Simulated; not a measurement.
A free-standing Janus 1T monolayer of BiSCl, relaxed with r2SCAN, was run in a plane-wave code under altered settings. All numbers are computed, without spin polarisation but where a row says otherwise.

```
Bi S Cl
1.0
     4.03776    0.00000    0.00000
    -2.01888    3.49680    0.00000
     0.00000    0.00000   29.82202
Bi S Cl
1 1 1
Direct
  0.00000 0.00000 0.30562
  0.33333 0.66667 0.35303
  0.66667 0.33333 0.24672
```
Periodic in the plane only; c spans the vacuum.

The base run's other keys:
```yaml
crystal:
  periodic: [true, true, false]
kpoints:
  mp_grid: { grid: [6, 6, 1] }
hamiltonian:
  xc: pbesol
scf:
  occupations: { method: fixed }
  n_extra_bands: 4
```

It takes 10 iterations with 8271 plane waves at 420 eV and 7 k points, and leaves a mean stress of -0.72 N/m. The gap over this mesh is 1.750 eV. It ran on 4 threads of Arm Neoverse N1 (shared host).

Outcomes, with energy and stress as changes against the base:
```csv
setting,outcome,ΔF (meV/atom),Δ mean stress (N/m),gap on the mesh (eV),iterations,wall time
scf.n_extra_bands: 0,converged,0.0,0.00,1.750,11,3.3 s
"kpoints.mp_grid.grid: [4, 4, 1]",converged,+2.6,+0.02,1.882,12,3.1 s
scf.mixing.preconditioner: resta,converged,0.0,0.00,1.750,9,3.8 s
basis.xc_grid: 1,converged,0.0,0.00,1.750,10,3.7 s
basis.ecutwfc: 250,"converged, warned",+377,+0.09,1.787,10,2.2 s
scf.mixing.ndim: 1,cut off,–,–,–,40,57 s
hamiltonian.xc: r2scan (cutoff then 500 eV),converged,–,+0.72,2.168,8,11 s
scf.occupations: fermi_dirac 0.5,converged,-38,+0.36,1.795,7,3.4 s
scf.mixing.beta: 1.0,converged,0.0,0.00,1.750,8,3.6 s
scf.mixing.preconditioner: kerker,"converged, warned",0.0,0.00,1.750,30,11 s
basis.ecutwfc: 500,converged,-0.5,0.00,1.750,9,5.1 s
basis.ecutwfc: 120,"converged, warned",+71185,+2.02,1.656,14,1.6 s
```
A dash marks a value that wasn't obtained or can't be compared. «Cut off» means the job's short time limit, which needn't be the setting's fault. Stress is positive in compression. The base took 3.8 s.

- basis.ecutwfc: 250. 3761 plane waves in place of 8271. The free energy moves by +377 meV an atom, the mean stress by +0.09 N/m and the gap on the mesh by +0.037 eV (to 1.787). The basis is too small: these are errors of the cutoff. Warned: cutoff below recommended.
- scf.mixing.ndim: 1. The run had no result when its short time limit came, after 40 iterations (the base needs 10). Error: SIGTERM received: cancelled by the caller after 40 completed SCF iterations
- hamiltonian.xc: r2scan. The cutoff follows the functional, from 420 to 500 eV. The mean stress moves by +0.72 N/m and the gap on the mesh by +0.418 eV (to 2.168). It's another functional on the same cell, so totals aren't comparable.
- scf.occupations: fermi_dirac 0.5. The free energy moves by -38 meV an atom, the mean stress by +0.36 N/m and the gap on the mesh by +0.045 eV (to 1.795). The term −TS is -157 meV an atom. A width of 0.5 eV moves electrons across a gap of 1.75 eV: this is no longer the ground state.
- scf.mixing.preconditioner: kerker. It converges in 30 iterations against the base's 10. This key steers the way to the solution, not the solution: the results stay as they were. A lower state may exist. Warned: convergence withheld.
- basis.ecutwfc: 120. 1313 plane waves in place of 8271. The free energy moves by +71185 meV an atom, the mean stress by +2.02 N/m and the gap on the mesh by -0.094 eV (to 1.656). The basis is too small: these are errors of the cutoff. Warned: cutoff below recommended, metallic iterate, slab electrons at coulomb cutoff.

Within 1 meV an atom, 0.1 N/m and 0.005 eV of the base stay: scf.n_extra_bands: 0; scf.mixing.preconditioner: resta; basis.xc_grid: 1; scf.mixing.beta: 1.0; scf.mixing.preconditioner: kerker; basis.ecutwfc: 500.

Spin-orbit coupling is left out; in compounds of Pb, Bi, Tl or Hg it can lower a gap by up to about 1 eV, split its edges or invert the bands.
